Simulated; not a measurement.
Level of theory: DFT PBE, scalar-relativistic, plane waves, PAW. All cells share a 420 eV cutoff and Γ-centred k meshes spaced about 0.3 Å⁻¹ or finer (0.25 for metals, 2π included). No spin polarisation.

These are static total energies at zero pressure.

Two relaxed structures of TePtW5:

A.

Space group P4/nmm:1 (No. 129). a = 3.204 Å, b = 3.204 Å, c = 23.284 Å, α = 90.00°, β = 90.00°, γ = 90.00°
```csv
atom,site,symmetry,x,y,z
Te,2c,4mm,0.5000,0.0000,0.8830
Pt,2c,4mm,0.0000,0.5000,0.9621
W,2c,4mm,0.5000,0.0000,0.1956
W,2c,4mm,0.0000,0.5000,0.2625
W,2c,4mm,0.5000,0.0000,0.3304
W,2c,4mm,0.0000,0.5000,0.3976
W,2c,4mm,0.5000,0.0000,0.4660
```

B.

Space group P4/mmm (No. 123). a = 3.971 Å, b = 3.971 Å, c = 8.037 Å, α = 90.00°, β = 90.00°, γ = 90.00°
```csv
atom,site,symmetry,x,y,z
Te,1b,4/mmm,0.0000,0.0000,0.5000
Pt,1a,4/mmm,0.0000,0.0000,0.0000
W,1c,4/mmm,0.5000,0.5000,0.0000
W,4i,2mm.,0.5000,0.0000,0.7581
```

Question: Which would you expect to be lower, and how large is the difference?

Answer: A is lower, by 289 meV/atom. A has space group P4/nmm (No. 129), 17.1 Å³/atom and no gap on its mesh; B has space group P4/mmm (No. 123), 18.1 Å³/atom and no gap. Counting Pt or W atoms around Te (for each partner element, those within 1.25 times its shortest distance or 1.15 times the sum of covalent radii, where it is the nearest in units of that sum or under 1.3; a plus sign parts groups by distance over the sum of covalent radii), A has Te 9+1 and B has Te 8. The denser one is the lower, and pressure would at first widen the difference. Even the lower one lies +0.17 eV/atom against the reference forms of the elements (uncorrected), so neither is stable at this level. In A, Te has 4 W at 2.91 Å, 4 Pt at 2.92 Å, 4 Te at 3.20 Å, 1 W at 3.39 Å and 1 Pt at 3.61 Å; Pt has 4 Pt at 2.87 Å, 4 Te at 2.92 Å, 4 Pt at 3.20 Å, 1 Te at 3.61 Å and 1 W at 3.67 Å; W on its first site has 4 W at 2.75 Å, 4 Te at 2.91 Å, 5 W at 3.14–3.20 Å and 1 Pt at 3.67 Å; 4 more sites not described. In B, around Te lie 8 W at 2.87 Å; around Pt lie 12 W at 2.78–2.81 Å; W on a site of symmetry 4/mmm is surrounded by 8 W at 2.78 Å and 4 Pt at 2.81 Å; 1 more site not described. Both come from trial cells of a structure search, whose lowest cell (P4/nmm, 18.3 Å³/atom) lies 99 meV/atom below the lower of the two.

These runs have no spin–orbit coupling, which can matter for Pt, Te and W. Cells relaxed within their symmetry can be saddle points. Some candidate types were left out of the draw beforehand, so a known form may be missing.

Cost: 3 of the runs behind this (PBE cell relaxation; inputs of 7 to 14 atoms) took 3 to 15 min of wall time each, on one thread of Intel Xeon Platinum 8375C (Ice Lake). Launch command: `dft run input.yaml --threads 1 --pin off --max-ram 2560MiB --backend cpu --events-out ev --progress --plain --runs-dir out`. The hosts were shared with other jobs. The program was a development build.
